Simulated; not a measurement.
All numbers below come from an electronic-structure code, DFT PBE, scalar-relativistic, plane waves, PAW. Settings: cutoff 420 eV, Γ-centred meshes spaced at most about 0.3 Å⁻¹, and about 0.25 Å⁻¹ or finer for metals (2π included), Gaussian smearing. No spin polarisation.

All energies are static (0 K, no zero-point motion).

Two forms of HfZrGe4 were relaxed alike.

A.

```
Zr Hf Ge
1.0
     0.00000    3.83602    3.83602
     3.83602    0.00000    3.83602
     3.83602    3.83602    0.00000
Zr Hf Ge
1 1 4
Direct
  0.25000 0.25000 0.25000
  0.00000 0.00000 0.00000
  0.62520 0.62520 0.12441
  0.12441 0.62520 0.62520
  0.62520 0.62520 0.62520
  0.62520 0.12441 0.62520
```

B.

```
Zr Hf Ge
1.0
     4.39205    0.00000    0.00000
    -2.19602    3.80362    0.00000
     0.00000    0.00000    6.90115
Zr Hf Ge
1 1 4
Direct
  0.00000 0.00000 0.00000
  0.00000 0.00000 0.50000
  0.33333 0.66667 0.74706
  0.33333 0.66667 0.25294
  0.66667 0.33333 0.74706
  0.66667 0.33333 0.25294
```

Question: Which is lower in energy, and by how much?

Answer: B is lower, by 96 meV/atom. A has space group F-43m (No. 216), 18.8 Å³/atom and no gap on its mesh; B has space group P6/mmm (No. 191), 19.2 Å³/atom and no gap. Counting Ge atoms around Hf and Zr (those within 1.25 times the shortest such distance or 1.15 times the sum of covalent radii, 1.27 where that leaves under three), A and B both have Hf 12, Zr 12. B holds Ge–Ge nets (shortest 2.54 Å); in A the shortest Ge–Ge distance is 2.71 Å, near bonding range too. Both come from invented guesses.

Spin–orbit coupling, which can matter for Hf, is left out. Cells relaxed within their symmetry can be saddle points.
